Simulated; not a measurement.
An input:

```yaml
crystal:
  lattice:
    - [4.7172451777, 0.0, 0.0]
    - [0.0, 4.7172451777, 0.0]
    - [0.0, 0.0, 4.7172451777]
  atoms:
    - { symbol: Cs, position: [0.0, 0.0, 0.0] }
hamiltonian:
  xc: pbesol
  pseudopotentials:
    kind: paw
    paw:
      Cs: "pseudopotentials/Cs.paw"
basis:
  ecutwfc: 420
  fft_grid_basis: typed
kpoints:
  mp_grid: { grid: [7, 7, 7], shift: [0, 0, 0] }
magnetization:
  spin_polarized: false
scf:
  occupations: { method: fermi_dirac, width: 0.1 }
  lower_state_search: "off"
output:
  stress: true
```

Output

```
Warning: the record states the generating functional pbe (its physics header spells it `PBE`), which answers neither for hamiltonian.xc's functional nor for the pbesol family's — results may be inconsistent (PPs are generated against a specific XC)
Engine: dft, aarch64-unknown-linux-gnu
Pseudopotentials: kind: paw
Pseudopotential: Cs, paw, valence charge 9, recommended cutoff 420 eV (normal) 
Functional definition: PBEsol
  exchange = pbesol_x
  correlation = pbesol_c
Crystal: 1 atoms, lattice volume = 104.970 Å³
Basis set: ecut = 420 eV, 2103 PW (Γ)
Bands: 9, of which v1, the nominal top of the filled ones, is band 5 counted from 1 (4 counted from 0)
Symmetry: 48 space group operations
Space group: Pm-3m (ITA 221), of the structure as read, at distance tolerance 4.7e-5 Å
k-points: 20 of 343
Non-local potential: Cs, projectors of the file, l = 0: 3, l = 1: 2, l = 2: 2, l = 3: 2
PAW form: soft (Blöchl's): semilocal exchange-correlation on the pseudo side does not see the compensation charge
PAW frozen core: Cs, regenerated for the run's functional, and the local potential with it (the file was generated under x = pbe(κ = 0.804, μ = 0.2195149727645171), c = pbe(β = 0.06672455060314922))
PAW one-centre angular grid: Cs, 194 points (default); XC on 64 Gauss nodes
Initial density: superposition of atomic densities (neutral atoms: chi_scale 0, normalization atom), corrected by the library's trained network
Initial wavefunctions: pseudopotential atomic-orbital guess
Functional: x = pbesol(κ = 0.804, μ = 0.12345679012345678), c = pbesol(β = 0.046)
SCF iter   1: F=—  HF=-5585.705367 eV  |F-HF|=—  |Δ(HF+E_count)|=         —  Δρ=9.65e-4  dr2=1.32e-3  ethr=1.77e-3  ⟨swp⟩=6.0  Hψ=1461  notcnv=0
SCF iter   2: F=—  HF=-5585.705781 eV  |F-HF|=—  |Δ(HF+E_count)|=   4.14e-4  Δρ=5.05e-4  dr2=4.45e-4  ethr=1.47e-5  ⟨swp⟩=2.5  Hψ=435  notcnv=0
SCF iter   3: F=—  HF=-5585.705881 eV  |F-HF|=—  |Δ(HF+E_count)|=   1.00e-4  Δρ=7.58e-5  dr2=3.47e-6  ethr=4.94e-6  ⟨swp⟩=2.0  Hψ=275  notcnv=0
SCF iter   4: F=—  HF=-5585.705883 eV  |F-HF|=—  |Δ(HF+E_count)|=   2.16e-6  Δρ=1.21e-5  dr2=2.28e-7  ethr=3.86e-8  ⟨swp⟩=2.0  Hψ=282  notcnv=0
iter 5 did not close the SCF: its close was put off for the readings that it lacked (scf_convergence_deferred on its scf_iter line)
SCF iter   5: F=-5585.705884 eV  HF=-5585.705884 eV  |F-HF|=1.02e-9  |Δ(HF+E_count)|=   4.16e-7  Δρ=9.90e-7  dr2=6.94e-10  ethr=2.54e-9  ⟨swp⟩=2.0  Hψ=280  notcnv=0
SCF iter   6: F=-5585.705884 eV  HF=-5585.705884 eV  |F-HF|=1.82e-12  |Δ(HF+E_count)|=   1.28e-9  Δρ=1.38e-7  dr2=1.02e-11  ethr=7.71e-12  ⟨swp⟩=1.6  Hψ=564  notcnv=0
SCF 1 converged in 6 iterations: F = -5585.705884 eV  dr2 = 1.02e-11
SCF converged after 6 iterations
Free energy (F): -5585.705884 eV
Harris-Foulkes:  -5585.705884 eV  (|F-HF|=1.82e-12)
Internal energy: -5585.662039 eV  (E = F + TS)
E sigma→0 (E₀):  -5585.683961 eV
Entropy (-TS):   -0.043844 eV (-43.844 meV/atom)
Fermi energy:    2.573504 eV
--- Per-component energies (eV) ---
  E_band       = -89.836018
  E_kinetic    = 141.123810
  E_local      = -388.998388  (includes V_loc(G=0)·N_el)
  E_nonlocal   = 31.343028
  E_hartree    = 136.480046
  E_xc         = -171.385913
  E_vxc        = -124.393494  (∫ρ·V_xc dr)
  E_paw        = -4983.598133  (= ΣΔE_a)
  E_vpaw       = -21.871060  (= ΣTr[D̂ρ^β])
  E_aug_tail   = -0.000001  (compensation charges beyond the density's cutoff)
  E_ewald      = -350.770649
  E_core_change = 0.144160  (= ΣΔE_core)
  E_smearing   = -0.043844  (= −TS)
  E_closure    = -0.000000  (closes the sum)
  Σ components = -5585.705884   (vs F -5585.705884, Δ=0.00e0)
--- Stress (GPa, compression-positive) ---
        0.241353       0.000000      -0.000000
       -0.000000       0.241353       0.000000
        0.000000       0.000000       0.241353
  P = ⅓ Tr σ = 0.2414 GPa (2.414 kbar)
```

Cost: the PBEsol equation of state behind this took 0.66 s of wall time on 2 threads (processor not recorded). The program was a development build.
